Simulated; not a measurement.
Runs of the program on TiAs. Symmetry: P4/mmm, No. 123, tetragonal system. The conventional cell has a = 3.586 Å, b = 3.586 Å, c = 2.809 Å, α = 90.00°, β = 90.00°, γ = 90.00°. Ti (site symmetry 4/mmm) is surrounded by 4 As at 2.54 Å and 2 Ti at 2.81 Å. As (site symmetry 4/mmm) is surrounded by 4 Ti at 2.54 Å and 2 As at 2.81 Å. The cell was built by a generator and needn't be a form met in nature.

```csv
task,level,cell,k mesh,atoms under strain,gap on the mesh (eV),pressure (GPa),relaxed volume (Å³/atom)
relaxation of cell and atoms,RPBE+D3(BJ),relaxed,8 × 8 × 9,-,none,0.0,14.60
elastic constants,PBEsol,as given,6 × 6 × 7,relaxed,none,0.2,-
relaxation of cell and atoms,RPBE+D4,relaxed,8 × 8 × 9,-,none,0.0,(a)
relaxation of cell and atoms,PBEsol+D3(BJ),relaxed,8 × 8 × 9,-,none,0.0,17.43
phonons,PBEsol,as given,6 × 6 × 7,-,none,-,-
```

Alike in all rows: potentials or basis built-in PAW; no spin polarisation; cutoff (eV) 420; smearing fermi-dirac 0.05 eV.

Q: Estimate the missing entries.

A: (a) 18.43.

Caveats: the PAW data sets come from PBE, with cores solved anew for the run's functional, which leaves a small shift of forces and pressure; the plane-wave basis is chosen anew once the cell has moved, so the energies of steps on either side of that aren't comparable (some runs); pairwise dispersion overbinds metals, which lowers pressure and volume (some runs); the volume moved by over 15 % (some runs); the elastic tensor has a negative eigenvalue, so either the cell is unstable as it stands or the mesh is too thin (some runs); some modes are imaginary (some runs).

A k mesh can miss the band edges, and the runs leave out spin-orbit coupling on As.

A gap of «none» marks a metal or a gap under the smearing width.

Runs at the PBE level aren't shown here.

Wall-clock times: PBEsol+D3(BJ) cell relaxation (2 atoms), 8.6 s; RPBE+D4 cell relaxation (2 atoms), 8.9 s; PBEsol phonon run, 9.4 s; RPBE+D3(BJ) cell relaxation (2 atoms), 10 s; PBEsol elastic-constant run (2 atoms), 11 s. They ran on 2 threads of Arm Neoverse V1. Launch command: `dft run input.yaml --threads 2 --pin off --max-ram 5632MiB --backend cpu --events-out ev --progress --plain --runs-dir out`. This isn't a like-for-like benchmark. The hosts were shared, so the times are rough. The program was a development build.
